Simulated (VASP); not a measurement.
Runs of VASP 6.6.1 on OC3ClH7. The cell holds a molecule in a box, 12 atoms: a = 15.189 Å, b = 15.689 Å, c = 16.189 Å, α = 90.00°, β = 90.00°, γ = 90.00°. 

```tsv
task	level	cell	cutoff (eV)	atoms held fixed (from 0)	gap on the mesh (eV)	largest force (eV/Å)
single point	RPBE	as given	400	-	5.52	0.32
single point	PBE+D3(BJ)	as given	520	-	5.60	0.08
single point	RPBE+D3(BJ)	as given	400	-	5.52	0.24
single point	optB86b-vdW	as given	400	-	(b)	(a)
relaxation of the atoms	PBE+D3(BJ)	atoms relaxed	400	[0]	5.60	-
```

Alike in all rows: potentials or basis VASP PAW PBE potentials, release 64 (O, C, Cl, H); no spin polarisation; k mesh 1 × 1 × 1; smearing gaussian 0.01 eV.

Fill in the values left out.

(a) 0.10; (b) 5.44.

Caveats: the PAW data sets were made with another functional, which shifts forces and pressure a little (some runs).

Run times: 5 timed runs behind this (inputs of 12 atoms) needed 79 s to 13 min of wall time each (median 2 min), on 4 MPI ranks of Intel Xeon 6975P-C (Granite Rapids). The hosts were shared, so the times are rough.
